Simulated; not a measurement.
Notes on HgMoO4

```
CELL_PARAMETERS angstrom
3.75977 0.00000 0.00000
1.87989 -7.30310 0.00000
0.00000 0.00000 -5.41979
ATOMIC_POSITIONS crystal
O 0.18800 0.62400 0.51500
O 0.81200 0.37600 0.01500
O 0.81200 0.37600 0.48500
O 0.18800 0.62400 0.98500
Mo 0.08390 0.83220 0.75000
Mo 0.91610 0.16780 0.25000
Hg 0.31200 0.37600 0.75000
Hg 0.68800 0.62400 0.25000
O 0.59100 0.81800 0.75000
O 0.40900 0.18200 0.25000
O 0.00000 0.00000 0.00000
O 0.00000 0.00000 0.50000
```

Method: PBE, no spin polarisation; PAW, plane waves to 420 eV, 7×7×5 Γ-centred mesh, fermi-dirac occupations (width 0.1167 eV), atoms fixed.

Q: What happens at the Fermi level?

A: It is a metal, with about 1.3 states/eV a cell as the mean within 0.25 eV of the Fermi level, mostly O p (63 %) and Mo d (22 %).

Q: What is the formation energy?

A: -1.12 eV an atom against the elements' usual phases (free molecules for gases, crystals otherwise, with no correction for O₂ or N₂), so it is bound against them; other compounds may still compete. Relaxing would lower it.

Q: Which atom feels the largest force, and which way?

A: The largest is on Mo5 (and as large on other atoms): 4.79 eV/Å, components (0.00, 4.79, 0.00). It makes 132° with the line to a nearest neighbour, O11 at 1.83 Å.

Q: Describe some of the short contacts.

A: Mo–O at 1.83 Å: least valence density 1.24 e/Å³ and ELF 0.28 there. O–Hg at 2.21 Å: least valence density 0.53 e/Å³ and ELF 0.17 there. Both are smooth PAW fields, read partly inside the augmentation spheres.

Q: What does the stress say?

A: The pressure is 16.1 GPa (compression positive), so with the atoms held at these fractions the cell would first expand; the forces are large, so a full relaxation may end otherwise. The principal stresses 9.8, 18.1, 20.4 GPa differ, so its shape would change too.

Q: Give the Bader charges.

A: Bader charges in e: Hg +1.14, Mo +2.74, O -1.02 to -0.93. In the mean Mo gives up most and O takes most.

Origin: a known structure type with other elements, at an estimated volume, so it need not be a known compound. Caveats: correlation that this level lacks may open a gap in such a compound; atoms or cell far from equilibrium.

The run behind this (12 atoms in its input) needed 2.5 min (wall time) on one thread of Arm Neoverse V1, with a peak memory of 0.75 GiB. Launch command: `dft run input.yaml --threads 1 --pin off --max-ram 2560MiB --backend cpu --events-out ev --progress --plain --runs-dir out`. The host was shared, so the time is rough. The program was a development build.
